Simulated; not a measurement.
The calculation used DFT PBE, scalar-relativistic, plane waves, PAW. All cells share a 420 eV cutoff and Γ-centred k meshes spaced about 0.3 Å⁻¹ or finer (0.25 for metals, 2π included). These runs have no spin polarisation.

A search over trial structures of B₂RuN₃ gave this relaxed cell.

```
CELL_PARAMETERS angstrom
2.64621 0.00000 0.00000
-1.32311 2.29169 0.00000
0.00000 0.00000 7.47304
ATOMIC_POSITIONS crystal
B 0.66667 0.33333 0.61207
B 0.33333 0.66667 0.32968
Ru 0.00000 0.00000 0.98396
N 0.66667 0.33333 0.81875
N 0.33333 0.66667 0.54670
N 0.00000 0.00000 0.26884
```

Question: Is this structure dynamically stable?

Answer: As far as tested, yes. The phonons on a 3×3×1 q mesh of the computed 6-atom cell show no imaginary mode. (Phonon run: 12×12×4 k mesh, Gaussian smearing of 0.10 eV.) After random moves of the atoms it relaxes back. The optical modes at Γ run from 223 to 1102 cm⁻¹. Around B on its first site lie 4 N at 1.54–1.60 Å; B on its second site has 4 N at 1.59–1.62 Å; around Ru lie 3 N at 1.96 Å, 1 N at 2.13 Å and 6 Ru at 2.65 Å; N on its first site is surrounded by 1 B at 1.54 Å and 3 Ru at 1.96 Å; 2 more sites not described. The phonon run warned that its eigensolver hadn't fully converged.

Phonons of metals hang on the k mesh and the smearing.

Wall-clock times, where recorded: PBE cell relaxation (6 atoms), 42 s on one thread; PBE phonon run, 4.9 min on 3 threads. They ran on Arm Neoverse V2. The times give a sense of scale, and aren't a controlled comparison. The hosts were shared, and the program was a development build.
